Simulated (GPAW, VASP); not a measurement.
Given: the input of a run of GPAW 26.7.0 (ASE script) on CrBr2. Measurements of this composition are mostly on another form, of space group No. 12.

File run.py:

```python
from ase import Atoms
from ase.dft.bandgap import bandgap
from ase.io import write
from ase.units import GPa
from gpaw import GPAW, PW

atoms = Atoms(['Cr', 'Br', 'Br'],
              cell=[[3.9345972267, 0.0, 0.0],
                    [-1.9672986133, 3.4074611519, 0.0],
                    [0.0, 0.0, 6.34732194]],
              scaled_positions=[[0.0, 0.0, 0.0],
                                [0.3333333333, 0.6666666667, 0.252],
                                [0.6666666667, 0.3333333333, 0.748]],
              pbc=True)
atoms.set_initial_magnetic_moments([3.0, 0.0, 0.0])

calc = GPAW(mode=PW(600),
            xc='PBE',
            kpts={'size': (6, 6, 3), 'gamma': True},
            occupations={'name': 'methfessel-paxton', 'order': 0, 'width': 0.05},
            nbands=21,
            convergence={'density': 1e-05, 'energy': 1e-05},
            maxiter=150,
            txt='gpaw.txt')
atoms.calc = calc
energy = atoms.get_potential_energy()
forces = atoms.get_forces()
stress = atoms.get_stress()
calc.write('gs.gpw')
write('result.traj', atoms)
print(f'Energy: {energy:.6f} eV')
print('Forces (eV/A):')
print(forces.round(4))
print('Stress (GPa):', (stress / GPa).round(3))
print('Moments:', calc.get_magnetic_moments().round(3))
print('Fermi level:', round(calc.get_fermi_level(), 4), 'eV')
print(f'Gap: {bandgap(calc)[0]:.4f} eV, direct: {bandgap(calc, direct=True)[0]:.4f} eV')
```

Potentials or basis: GPAW PAW data sets (gpaw-data 1.2.1), pw.

Command:

```sh
$ OMP_NUM_THREADS=1 python run.py
```

Q: What does the same run look like in VASP 6.6.1? Potentials or basis there: PBE PAW files Br, Cr_pv, 520 eV.

A: As run (cutoffs and basis follow the program's own potentials, and thresholds, step limits or extra output files can differ):

The input INCAR:

```
SYSTEM = CrBr2
ALGO = Normal ; EDIFF = 1E-6
ENCUT = 520 ; GGA = PE
ISIF = 2 ; ISMEAR = 0
ISPIN = 2 ; LASPH = .True.
LCHARG = .False. ; LMAXMIX = 4
LORBIT = 11 ; LREAL = .False.
LWAVE = .False. ; MAGMOM = 3 0 0
NELM = 120 ; PREC = Accurate
SIGMA = 0.05
```

File KPOINTS:

```
k-points
0
Gamma
  6 6 3
  0 0 0
```

The input POSCAR:

```
CrBr2
1.0
    3.9345972300      0.0000000000      0.0000000000
   -1.9672986100      3.4074611500      0.0000000000
    0.0000000000      0.0000000000      6.3473219400
Cr Br
1 2
Direct
    0.0000000000      0.0000000000      0.0000000000
    0.3333333333      0.6666666667      0.2520000000
    0.6666666667      0.3333333333      0.7480000000
```

Potentials or basis: VASP PAW PBE potentials, release 64 (Cr_pv, Br).

The run is started by

```console
$ cat potpaw_PBE.64/Cr_pv/POTCAR potpaw_PBE.64/Br/POTCAR > POTCAR
$ mpirun -np 1 vasp_std > vasp.out
```

Both were run:

|  | GPAW | VASP |
| --- | --- | --- |
| Pressure | -3.8 GPa | -3.7 GPa |
| Largest force | 0.825 eV/Å | 0.825 eV/Å |
| Net moment | 4.00 μB per cell | 4.00 μB per cell |

The potentials hold 20 and 26 valence electrons a cell.

The magnetic state is the one that the start led to; the real crystal's order can differ.

Pressure is positive in compression.

Wall times: PBE single point in GPAW, 35 s on one thread of Arm Neoverse V2. The times give a sense of scale, and aren't a controlled comparison. The hosts were shared with other jobs, which can slow a run.
